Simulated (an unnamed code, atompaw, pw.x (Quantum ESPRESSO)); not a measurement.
**Equation-of-state test of one PAW (atompaw) potential (hydrogen (H))**

- Element: hydrogen (H)
- Generator: atompaw 4.2.0.5
- Type: PAW
- Functional: PBE
- Relativity: scalar-relativistic
- Frozen core: none
- Valence charge: 1
- Reference configuration: 1s1
- Partial waves: 1s (bound); 1s channel at -0.15 Ry; 2p channel at -0.15 Ry
- Local potential: bessel scheme, radius 1.25 bohr
- Core correction: none
- Augmentation charge: sinc compensation charge, radius 1.10 bohr; PAW radius 1.50 bohr; waves and projectors: bloechl

Crystal test: diamond H in pw.x 7.5, no spin, 15³ k-points, Fermi–Dirac smearing 0.01 Ry, cutoffs 40/400 Ry. The reference is all-electron LAPW (unnamed code) with the same functional, mesh and smearing; V0 and B0 come from Birch–Murnaghan fits to the pressures at five volumes. Errors are pseudo minus all-electron; Δ is the rms difference of the E(V) curves that follow from these fits, minima aligned, over ±6 % about the mean V0. Mesh and smearing are coarse, so the numbers serve the comparison and aren't converged zero-temperature values; the lattice is a test structure that the element need not adopt.

All-electron: a0 = 3.013 Å (V0 = 3.42 Å³/atom), B0 = 91.2 GPa.

How far does the potential miss the all-electron equation of state?

mean pressure error (GPa): +5.44. The pressure does not cross zero within the volumes sampled, so no fit is given. The largest radius (1.50 bohr) exceeds half the bond length (1.23 bohr), so the spheres overlap, which is one possible source of error among others. This is a poor potential for the solid.

```
V (Å³/atom)  P all-electron (GPa)  P pseudo (GPa)
      3.256                  4.83           10.92
      3.341                  2.18            7.92
      3.427                 -0.21            5.21
      3.513                 -2.36            2.76
      3.598                 -4.29            0.55
```

At the middle volume, how do free energy and pressure move when the wave cutoff is lowered (ecutrho held at 400 Ry)?

```tsv
cutoff (Ry)	shift of F (meV/atom)	shift of P (GPa)
18	+9.6	-0.79
24	+3.4	-0.02
32	+1.3	+0.13
```

The run at the middle volume (120 k-points, 12 iterations) took about 4.6 s on one core of a shared host (Intel(R) Xeon(R) CPU @ 2.60GHz, 96 threads, 756 GiB, load 13).
